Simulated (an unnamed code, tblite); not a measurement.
Li3Sb: GFN1-xTB, run from Python

These are simulated results from tblite 0.8.0, not measurements. The cell was built from a prototype and was relaxed with r2SCAN in plane waves (unnamed code). Not every such cell is a known phase. All runs are without spin polarisation.

The symmetry is Fm-3m (No. 225, cubic); conventional cell a = 6.543 Å, 17.51 Å³ an atom. Li is surrounded by 4 Li at 2.83 Å and 4 Sb at 2.83 Å; Li is surrounded by 8 Li at 2.83 Å and 6 Sb at 3.27 Å; Sb is surrounded by 14 Li at 2.83–3.27 Å.

tblite solves periodic systems at the zone centre alone, so the script builds a cluster of 2×2×2 conventional cells (128 atoms), which folds in a coarse mesh of k points.

Input script:

```python
import json
from ase import Atoms
from ase.build import make_supercell
from ase.units import Bohr, GPa, Hartree
from tblite.interface import Calculator

atoms = Atoms(['Li', 'Li', 'Li', 'Sb'],
              cell=[[-0.0, 3.271676, 3.271676], [3.271676, -0.0, 3.271676], [3.271676, 3.271676, 0.0]],
              scaled_positions=[[0.25, 0.25, 0.25], [0.75, 0.75, 0.75], [0.5, 0.5, 0.5], [0.0, -0.0, -0.0]],
              pbc=True)
cluster = make_supercell(atoms, [[-2, 2, 2], [2, -2, 2], [2, 2, -2]])
calc = Calculator('GFN1-xTB', cluster.numbers, cluster.positions / Bohr, lattice=cluster.cell[:] / Bohr, periodic=cluster.pbc)
calc.set('temperature', 0.02 / Hartree)
calc.set('max-iter', 150)
res = calc.singlepoint()
levels = res.get('orbital-energies') * Hartree
nv = round(res.get('orbital-occupations').sum() / 2)
cells = len(cluster) // len(atoms)
out = {'energy_per_cell': res.get('energy') * Hartree / cells, 'homo': levels[nv - 1], 'lumo': levels[nv],
       'stress': (-res.get('virial') * Hartree / cluster.get_volume() / GPa).tolist(), 'charges': res.get('charges')[:len(atoms)].tolist(), 'electrons': 2 * nv / cells}
json.dump(out, open('results.json', 'w'))
for key, value in out.items():
    print(key, value)
```

Command: `python run.py`.

The log:

```
------------------------------------------------------------
  cycle        total energy    energy error   density error
------------------------------------------------------------
      1     -119.3180728149  -1.1878260E+02   6.9210237E-01
      2     -116.7214711573   2.5966017E+00   4.9456546E-01
      3     -114.1945317894   2.5269394E+00   4.1371443E-01
      4     -121.5681668589  -7.3736351E+00   2.5176668E-02
      5     -121.6148327958  -4.6665937E-02   1.7530252E-03
      6     -121.6143918682   4.4092758E-04   2.5003135E-03
      7     -121.6146710242  -2.7915602E-04   1.4721685E-03
      8     -121.6148339133  -1.6288912E-04   3.6667659E-04
      9     -121.6148383557  -4.4423654E-06   1.8622560E-04
     10     -121.6148390137  -6.5800775E-07   1.4133589E-04
     11     -121.6148398565  -8.4282780E-07   1.5841319E-05
------------------------------------------------------------

energy_per_cell -103.41588605085605
homo -4.89762680634605
lumo -4.78558326361795
stress [[-3.6990445936058896, 9.390815044880442e-07, 9.390814813548425e-07], [9.390815044251744e-07, -3.699044593605011, 9.390810916745766e-07], [9.390814813876802e-07, 9.390810915790953e-07, -3.69904459360517]]
charges [0.004165281672357413, 0.004159203556014068, 0.007666971398197497, -0.015962793110372853]
electrons 8.0
```

The cycle table is in hartree for the whole cluster, and the lines after it are in eV (the energy for one cell). The printed stress is in GPa and positive in compression, and the pressure is its mean diagonal.

GFN1-xTB gives a gap of 0.11 eV. On the same cell, plane-wave PBE (unnamed code, 8×8×8 k points and the special points) gives a gap of 0.71 eV and r2SCAN a gap of 1.10 eV; on shared hosts these took about 2.9 and 7.1 core-seconds on the 4-atom cell. Spin-orbit coupling, left out in all these runs, can cut or reorder the gap by tenths of an eV, up to about 1 eV with Pb or Bi. xTB was fitted to molecules, so gaps, charges and pressures of solids can be far off, and the gap also depends on the size of the cluster.

The same script was run on cells scaled at fixed shape and fractional coordinates:

```
volume (Å³/atom)  energy (meV/atom)  pressure (GPa, positive in compression)  gap (eV)
           15.41              -23.0                                     0.99      0.86
           16.46              -19.1                                    -1.93      0.44
           17.51                0.0                                    -3.70      0.11
           18.56               26.5                                    -4.35      0.00
           19.61               57.9                                    -5.17      0.00
```

A Birch-Murnaghan fit puts the minimum at 15.70 Å³/atom, 10.3 % below the given cell, with a bulk modulus of 47.9 GPa at fixed shape.

xTB was fitted mostly to molecules, and a small cluster samples few k points, so gaps, pressures and kinks along a curve can be far from a solid's.

Spin-orbit coupling is left out, which matters wherever the heavy atoms make up the band edges.
